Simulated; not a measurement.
CGeHCl as a chair-type functionalised monolayer, relaxed with r2SCAN. In-plane lattice: a = 3.308 Å, b = 3.308 Å, γ = 120.0°; thickness between the outer nuclei 3.80 Å. C is surrounded by 1 H at 1.10 Å and 3 Ge at 2.00 Å; Ge is surrounded by 3 C at 2.00 Å and 1 Cl at 2.12 Å; H is surrounded by 1 C at 1.10 Å; Cl is surrounded by 1 Ge at 2.12 Å.

```
C Ge H Cl
1.0
     3.30835    0.00000    0.00000
    -1.65418    2.86512    0.00000
     0.00000    0.00000   31.38427
C Ge H Cl
1 1 1 1
Cartesian
  0.0000 1.9101 10.2780
  1.6542 0.9550 9.6921
  0.0000 1.9101 11.3772
  1.6542 0.9550 7.5748
```
The sheet repeats along a and b alone.

3 runs of a plane-wave code on this cell differ in the functional (and in the settings that go with it). Levels are in eV from each run's valence top; v1 is the last filled band, c1 the first empty one.

Run A, mean stress -0.4 N/m (compression positive):
```tsv
point	v2	v1	c1	c2
Γ	0.00	0.00	3.66	4.35
M	-2.79	-0.77	4.44	5.52
K	-2.46	-2.35	6.20	6.99
```

Run B, mean stress -2.0 N/m (compression positive):
```tsv
point	v2	v1	c1	c2
Γ	0.00	0.00	2.45	3.36
M	-2.77	-0.68	3.19	4.08
K	-2.34	-2.20	4.69	5.56
```

Run C, mean stress -1.0 N/m (compression positive):
```tsv
point	v2	v1	c1	c2
Γ	0.00	0.00	4.54	5.13
M	-2.85	-0.85	5.48	6.58
K	-2.62	-2.51	7.34	8.03
```

Problem. Match the runs to LDA, r2SCANh, r2SCAN0.

Solution. A is r2SCANh, B is LDA, C is r2SCAN0. In order of the gap: LDA 2.45, r2SCANh 3.66, r2SCAN0 4.54 eV.

Simulation only: spin-unpolarised, and no claim that this is the phase found in nature.

Spin-orbit coupling is left out.

The program warns that its thresholds are loose for a hybrid's stress.

The meshes of the hybrids are coarse, so their gaps aren't converged to the digits shown.

Cost: 6 timed runs behind this (inputs of 4 atoms) needed 3.8 s to 1.7 min of wall time each (median 27 s), on 4 threads of AMD EPYC 7B13 (Zen 3). Of these: LDA single point, 3.8 s; r2SCAN relaxation, 31 s; r2SCANh single point, 85 s; r2SCAN0 single point, 1.7 min. Launch command: `dft run input.yaml --threads 4 --pin off --max-ram 5529MiB --backend cpu --events-out ev --progress --plain --runs-dir out`. Each time covers all that its run computed. The hosts were shared, and the program was a development build.
